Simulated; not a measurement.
Method: DFT PBE, scalar-relativistic, plane waves, PAW. Cutoff 420 eV, Γ-centred meshes of about 0.25 Å⁻¹ or finer for metals and 0.3 Å⁻¹ for insulators (2π included), Gaussian smearing. No spin polarisation.

Temperature and zero-point effects are left out.

Compare these two cells of BiSb4, each relaxed at this level.

A.

```xyz
5
Lattice="8.2828 0.0000 0.0000 0.0000 3.1417 3.1237 0.0000 -3.1417 3.1237" Properties=species:S:1:pos:R:3 pbc="T T T"
Sb    1.6067    1.4999    2.5820
Sb    6.6762   -1.4999    2.5820
Sb    1.6067   -1.4999    2.5820
Sb    6.6762    1.4999    2.5820
Bi    4.1414    0.0000    0.7411
```

B.

```xyz
5
Lattice="-4.4102 4.4102 1.9805 4.4102 -4.4102 1.9805 4.4102 4.4102 -1.9805" Properties=species:S:1:pos:R:3 pbc="T T T"
Sb    1.3530    2.8638    0.0000
Sb    5.9567    1.3530    0.0000
Sb    3.0572    1.5464    1.9805
Sb   -1.5464    3.0572    1.9805
Bi    0.0000    0.0000    0.0000
```

Question: Which is lower in energy, and by how much?

Answer: They are level within the accuracy (2 meV/atom apart, with A the lower in these runs). A has space group Amm2 (No. 38), 32.5 Å³/atom and no gap on its mesh; B has space group I4/m (No. 87), 30.8 Å³/atom and no gap. Counting Sb atoms around Bi (those within 1.25 times the shortest such distance or 1.15 times the sum of covalent radii, 1.27 where that leaves under three; a plus sign parts nearer from farther groups), A has Bi 8 and B has Bi 4+8. A holds Sb–Sb nets (shortest 3.00 Å); B holds Sb–Sb chains (shortest 2.93 Å). Even the lower one lies +0.16 eV/atom against the reference forms of the elements (uncorrected), so neither is stable at this level. In A, Sb has 5 Sb at 3.00–3.28 Å and 2 Bi at 3.28–3.47 Å; Bi has 8 Sb at 3.28–3.47 Å. In B, Sb is surrounded by 2 Sb at 2.93 Å, 1 Bi at 3.17 Å, 4 Sb at 3.52 Å, 2 Bi at 3.96 Å and 3 Sb at 3.96–4.11 Å; Bi has 4 Sb at 3.17 Å, 8 Sb at 3.96 Å and 2 Bi at 3.96 Å. Both come from trial cells of a structure search, whose lowest cell (R-3m, 31.1 Å³/atom) lies 111 meV/atom below the lower of the two.

For metals, differences of a few meV/atom aren't resolved. Spin–orbit coupling, which can matter for Bi and Sb, is left out. Cells relaxed within their symmetry can be saddle points. Some candidate types were left out of the draw beforehand, so a known form may be missing.

Timing: 3 of the runs behind this (PBE cell relaxation; inputs of 5 atoms) needed 2.2 to 6.7 min of wall time each, on one thread of Arm Neoverse V2. Launch command: `dft run input.yaml --threads 1 --pin off --max-ram 2560MiB --backend cpu --events-out ev --progress --plain --runs-dir out`. The hosts were shared with other jobs. The program was a development build.
